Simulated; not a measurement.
## MgZr₂N₂ polymorphs, one row open

Level of theory: DFT PBE, scalar-relativistic, plane waves, PAW. All cells share a 420 eV cutoff and Γ-centred k meshes spaced at most about 0.3 Å⁻¹ (about 0.25 or finer for metals, 2π included). No spin polarisation.

Temperature and zero-point effects are left out. Rows are sorted by volume; energies count from the lowest form computed. Coordination counts N atoms around Mg and Zr (those within 1.25 times the shortest such distance or 1.15 times the sum of covalent radii, 1.27 where that leaves under three; the shortest distance is added where it exceeds 1.18 times the sum of covalent radii; a slash parts the counts of unlike sites). The table shows 6 of 8 forms computed.

```
row      form    source  atoms           coordination  V (Å³/atom)  gap on mesh (eV)  ΔE (meV/atom)
  1    I4/mmm  invented      5             Mg 2, Zr 5         14.0                 0              0
  2      P3m1  invented      5           Mg 3, Zr 3/6         14.1                 0             15
  3  P6_3/mmc  invented     10             Mg 6, Zr 3         14.3                 0            344
  4      Cmmm  invented      5             Mg 2, Zr 4         15.3                 0            305
  5     P-3m1  invented      5  Mg 6 from 3.8 Å, Zr 4         18.5                 0              ?
  6    I4/mmm  invented      5             Mg 2, Zr 4         18.7                 0            381
```

The cell of row 5:

```cif
data_structure
_symmetry_space_group_name_H-M 'P-3m1'
_symmetry_Int_Tables_number 164
_cell_length_a 3.5873
_cell_length_b 3.5873
_cell_length_c 8.2866
_cell_angle_alpha 90.000
_cell_angle_beta 90.000
_cell_angle_gamma 120.000
_cell_volume 92.35
loop_
_atom_site_label
_atom_site_type_symbol
_atom_site_symmetry_multiplicity
_atom_site_Wyckoff_symbol
_atom_site_fract_x
_atom_site_fract_y
_atom_site_fract_z
_atom_site_occupancy
Mg1 Mg 1 b 0.00000 0.00000 0.50000 1
Zr1 Zr 2 d 0.33333 0.66667 0.15690 1
N1 N 2 d 0.33333 0.66667 0.88925 1
```

Question: Estimate the missing energy, and say where the row ranks.

Answer: 263 meV/atom, which puts it above row 2 and below row 4. Counting N atoms around Mg and Zr, row 5 has Mg 6 from 3.8 Å, Zr 4 and the lowest form (row 1) has Mg 2, Zr 5.

An observed structure of this formula, if there is one, may be missing.

Cells relaxed within their symmetry can be saddle points. Some candidate types were left out of the draw beforehand, so a known form may be missing.
